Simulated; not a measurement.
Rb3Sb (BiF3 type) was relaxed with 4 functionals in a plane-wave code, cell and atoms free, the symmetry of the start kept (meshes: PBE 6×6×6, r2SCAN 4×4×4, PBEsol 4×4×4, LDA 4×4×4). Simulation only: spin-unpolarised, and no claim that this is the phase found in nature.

The r2SCAN result:
```cif
data_structure
_symmetry_space_group_name_H-M 'Fm-3m'
_symmetry_Int_Tables_number 225
_cell_length_a 8.8363
_cell_length_b 8.8363
_cell_length_c 8.8363
_cell_angle_alpha 90.000
_cell_angle_beta 90.000
_cell_angle_gamma 90.000
_cell_volume 689.94
loop_
_atom_site_label
_atom_site_type_symbol
_atom_site_symmetry_multiplicity
_atom_site_Wyckoff_symbol
_atom_site_fract_x
_atom_site_fract_y
_atom_site_fract_z
_atom_site_occupancy
Rb1 Rb 8 c 0.25000 0.75000 0.75000 1
Rb2 Rb 4 b 0.50000 0.00000 0.00000 1
Sb1 Sb 4 a 0.00000 0.00000 0.00000 1
```

Space group Fm-3m (No. 225), cubic; a = 8.836 Å in the conventional setting, 43.12 Å³ an atom. Rb is surrounded by 4 Rb at 3.83 Å and 4 Sb at 3.83 Å; Rb is surrounded by 8 Rb at 3.83 Å and 6 Sb at 4.42 Å; Sb is surrounded by 14 Rb at 3.83–4.42 Å.

(1) Order the functionals by the relaxed volume, smallest first.
A. LDA
B. r2SCAN
C. PBEsol
D. PBE

(2) What lattice does PBEsol give?

(3) What lattice does PBE give?

(4) Held at the r2SCAN cell, what mean stress do LDA and PBE find, and does its sign point to their own minimum?

Answers

(1) A (38.81 Å³/atom), C (41.77 Å³/atom), B (43.12 Å³/atom), D (44.88 Å³/atom).

(2) a = 8.743 Å; the volume differs by -3.1 % from r2SCAN's. Rb has 4 Rb at 3.79 Å and 4 Sb at 3.79 Å; Rb has 8 Rb at 3.79 Å and 6 Sb at 4.37 Å; Sb has 14 Rb at 3.79–4.37 Å.

(3) a = 8.955 Å; the volume differs by +4.1 % from r2SCAN's. Rb has 4 Rb at 3.88 Å and 4 Sb at 3.88 Å; Rb has 8 Rb at 3.88 Å and 6 Sb at 4.48 Å; Sb has 14 Rb at 3.88–4.48 Å.

(4) Yes. LDA -1.25 GPa, and its relaxed volume is -10.0 % from r2SCAN's; PBE +0.53 GPa, and its relaxed volume is +4.1 % from r2SCAN's. Compression counts positive, so a positive stress asks for a larger cell.

Wall time of the runs with 4 atoms in the input: LDA single point, 2.7 s; PBE band structure, 4.9 s; PBEsol relaxation, 5.2 s; LDA relaxation, 5.3 s; PBE relaxation, 9.4 s; r2SCAN relaxation, 12 s. They ran on 2 threads of Arm Neoverse V1. Launch command: `dft run input.yaml --threads 2 --pin off --max-ram 2211MiB --backend cpu --events-out ev --progress --plain --runs-dir out`. Each time covers all that its run computed. The hosts were shared, and the program was a development build.
